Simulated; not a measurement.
An input (plane waves, PAW) for GdTe in the zincblende structure that has something wrong with it:

```yaml
crystal:
  lattice:
    - [0.0, 3.5296600135, 3.5296600135]
    - [3.5296600135, 0.0, 3.5296600135]
    - [3.5296600135, 3.5296600135, 0.0]
  atoms:
    - { symbol: Gd, position: [0.0, 0.0, 0.0], spin: 7.0 }
    - { symbol: Te, position: [0.25, 0.25, 0.25] }
basis:
  ecutwfc: 420
  ecutrho_ratio: 4
kpoints:
  mp_grid: { grid: [10, 10, 10] }
hamiltonian:
  xc: pbe
scf:
  occupations: { method: fermi_dirac, width: 0.3 }
  n_extra_bands: 0
  max_iter: 60
output:
  forces: true
  stress: true
magnetization:
  spin_polarized: true
```

Launched as:
```sh
dft run input.yaml --threads 2 --pin off --max-ram 2662MiB --backend cpu --events-out ev --progress --plain --runs-dir out
```

Q: What is wrong with it?

A: Too few bands. Against the sound input: scf.n_extra_bands: 0; scf.occupations: {"method": "gaussian", "width": 0.05} → {"method": "fermi_dirac", "width": 0.3} (the cap on iterations is only a precaution).

What the program printed:

```
Error: inconsistent input (scf.n_extra_bands): n_bands = 17 cannot host the net starting moment |Σ_I m_I| = 7.0000 μB: with N_el = 34 the majority spin channel must hold (N_el + |M|)/2 = 20.5000 electrons at no more than one per band — at least 21 bands (17 bands cap the reachable moment at 2·n_bands − N_el = 0.0000 μB); raise scf.n_extra_bands until at least 21 bands are solved (omitted, it auto-derives to 28)
```

The input was refused before any iteration. Cost: 0.08 s on 2 threads of Arm Neoverse N1, on a shared host, peak memory 0.08 GiB. The run before the change (PBE, 420 eV, 10×10×10 mesh) gave:

| run | P (GPa) | gap on the mesh (eV) | cell moment (μB) | largest force component (eV/Å) |
| --- | --- | --- | --- | --- |
| sound | 0.0 | metal | 7.28 | 0.000 |

The two runs also differ in their start: the sound one had the moments 7.54, 0.00 μB typed, and went on from the state of an earlier run.

This is a trial structure: such lanthanide and actinide compounds mostly take the rock-salt structure.

Of that run: Without a U the 4f levels of Gd lie too near the Fermi level, so their share of the states there, and what hangs on it, is overstated.
